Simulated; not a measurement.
## WSe₂ (1T monolayer): the band gap by level of theory

All numbers come from a plane-wave code. The calculation is non-magnetic, and the structure need not be a phase that has been made.

WSe₂ as a 1T monolayer, relaxed with r2SCAN. In-plane lattice: a = 3.328 Å, b = 3.328 Å, γ = 120.0°; thickness between the outer nuclei 3.35 Å. W is surrounded by 6 Se at 2.55 Å; Se is surrounded by 3 W at 2.55 Å.

```yaml
crystal:
  lattice:
    - [3.32786, 0.00000, 0.00000]
    - [-1.66393, 2.88201, 0.00000]
    - [0.00000, 0.00000, 30.72193]
  atoms:
    - { symbol: W, position: [0.00000, 0.00000, 0.29295] }
    - { symbol: Se, position: [0.33333, 0.66667, 0.34740] }
    - { symbol: Se, position: [0.66667, 0.33333, 0.23850] }
```
The sheet repeats along a and b alone.

On this one geometry the levels give:
```csv
level,k mesh,gap (eV),kind,edges,least direct gap (eV)
LDA,12×12×1,none (overlap 0.46),–,–,–
PBE,12×12×1,none (overlap 0.50),–,–,–
PBE+SOC,12×12×1,none (overlap 0.55),–,–,–
r2SCAN,12×12×1,none (overlap 0.63),–,–,–
```
All runs use a smearing of 0.02 eV.
Wave cutoffs: 420 eV, 500 eV (r2SCAN).

r2SCAN gives no gap: the lowest nominally empty band dips 0.63 eV below the top of the last filled one (its bottom at Γ, the top at K), so the cell is a metal or semimetal at this level. With PBE+SOC the bands overlap by 0.55 eV (counted from 1, band 46 peaks at K and band 47 bottoms out at Γ): no gap.

No level opens a gap, but no hybrid is among them, and semilocal functionals can close a real gap.

Only the levels marked +SOC include spin-orbit coupling.

Timing: 6 timed runs behind this (inputs of 3 atoms) took 4.9 to 38 s of wall time each (median 15 s), on 2 threads of AMD EPYC 7R13 (Zen 3), plus one NVIDIA H100 GPU for 3 of the runs. Of these: LDA single point, 4.9 s on 2 threads; PBE relaxation, 38 s on one NVIDIA H100 GPU, with 2 threads. The times give a sense of scale, and aren't a controlled comparison. The hosts were shared, so the times are rough. The program was a development build.
